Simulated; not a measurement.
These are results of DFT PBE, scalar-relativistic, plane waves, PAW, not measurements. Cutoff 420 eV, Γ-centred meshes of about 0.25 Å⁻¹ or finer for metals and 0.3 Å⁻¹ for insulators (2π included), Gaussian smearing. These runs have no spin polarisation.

A search over trial structures of KCu₄I gave this relaxed cell.

```xyz
6
Lattice="2.4639 -6.4637 0.0000 2.4639 6.4637 0.0000 0.0000 0.0000 4.3044" Properties=species:S:1:pos:R:3 pbc="T T T"
K     0.0000    0.0000    0.0000
Cu    2.4639    3.0388    0.0000
Cu    2.4639   -3.0388    0.0000
Cu    1.2320   -3.2318    2.1522
Cu    1.2320    3.2318    2.1522
I     2.4639    0.0000    2.1522
```

Wave vectors count in units of this cell's reciprocal vectors.

Q: Does it survive phonon and random-displacement tests?

A: No. The phonons at Γ go imaginary, to 44i cm⁻¹ at q = (0.00, 0.00, 0.00). (Phonon run: 8×8×8 k mesh, Gaussian smearing of 0.10 eV.) With atoms moved at random and symmetry off, it falls by 40 meV/atom into Imm2 (No. 44). Conventional cell: a = 4.245 Å, b = 4.817 Å, c = 14.739 Å. Around K lie 1 Cu at 3.43 Å, 4 I at 3.46 Å, 6 Cu at 3.74 Å and 2 K at 4.25 Å; around Cu on a site of symmetry m lie 6 Cu at 2.39–2.51 Å and 2 K at 3.74 Å; Cu on a site of symmetry mm2 has 6 Cu at 2.47–2.51 Å, 1 I at 2.66 Å and 1 K at 3.43 Å; I is surrounded by 1 Cu at 2.66 Å and 4 K at 3.46 Å; 1 more site not described.

```cif
data_structure
_symmetry_space_group_name_H-M 'Imm2'
_symmetry_Int_Tables_number 44
_cell_length_a 4.2451
_cell_length_b 4.8168
_cell_length_c 14.7387
_cell_angle_alpha 90.000
_cell_angle_beta 90.000
_cell_angle_gamma 90.000
_cell_volume 301.38
loop_
_atom_site_label
_atom_site_type_symbol
_atom_site_symmetry_multiplicity
_atom_site_Wyckoff_symbol
_atom_site_fract_x
_atom_site_fract_y
_atom_site_fract_z
_atom_site_occupancy
K1 K 2 b 0.00000 0.50000 0.21193 1
Cu1 Cu 4 d 0.50000 0.74820 0.40440 1
Cu2 Cu 2 b 0.00000 0.50000 0.44435 1
Cu3 Cu 2 a 0.00000 0.00000 0.40643 1
I1 I 2 b 0.50000 0.00000 0.12456 1
```

These runs have no spin–orbit coupling, which can matter for I. No Hubbard U is applied to the 3d shell of Cu. Phonons of metals hang on the k mesh and the smearing.

Wall-clock times, where recorded: PBE cell relaxation (2 runs, 6 atoms), 5.1 to 6.3 min each on 1 to 4 threads; PBE phonon run, 18 min on 3 threads. They ran on Arm Neoverse V1. Launch command of the longest: `dft run input.yaml --threads 3 --pin off --max-ram 7680MiB --backend cpu --events-out ev --progress --plain --runs-dir out`. Each time covers all that its run computed. The hosts were shared, so the times are rough. The program was a development build.
